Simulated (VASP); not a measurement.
Runs of VASP 6.6.1 on NiS2. Symmetry: Fm-3m, No. 225, cubic system. The conventional cell has a = 5.679 Å, b = 5.679 Å, c = 5.679 Å, α = 90.00°, β = 90.00°, γ = 90.00°. Around Ni (site symmetry m-3m) lie 8 S at 2.46 Å. S (site symmetry -43m) has 4 Ni at 2.46 Å as nearest neighbours. The cell was built by a generator and needn't be a form met in nature.

```tsv
level	potentials or basis	k mesh	gap on the mesh (eV)	pressure (GPa)
LDA	VASP PAW LDA potentials, release 64 (Ni, S)	8 × 8 × 8	none	-7.4
r2SCAN	VASP PAW PBE potentials, release 64 (Ni, S)	8 × 8 × 8	none	-0.1
PBE	VASP PAW PBE potentials, release 64 (Ni, S)	8 × 8 × 8	none	(a)
PBE	VASP PAW PBE potentials, release 64 (Ni, S)	6 × 6 × 6	none	1.1
```

Alike in all rows: task single point; no spin polarisation; cell as given; cutoff (eV) 520; smearing fermi-dirac 0.02 eV.

**Question.** Fill in the values left out.

**Answer.** (a) 1.0.

Caveats: the run has no spin polarisation; the PAW data sets were made with another functional, which shifts forces and pressure a little (some runs).

A gap of «none» marks a metal or a gap under the smearing width.

Wall time of the runs with 3 atoms in the input: PBE single point (2 runs), 19 to 29 s each; LDA single point, 43 s; r2SCAN single point, 92 s. They ran on one MPI rank of Intel Xeon Platinum 8259CL (Skylake/Cascade Lake). The times give a sense of scale, and aren't a controlled comparison. The hosts were shared, so the times are rough.
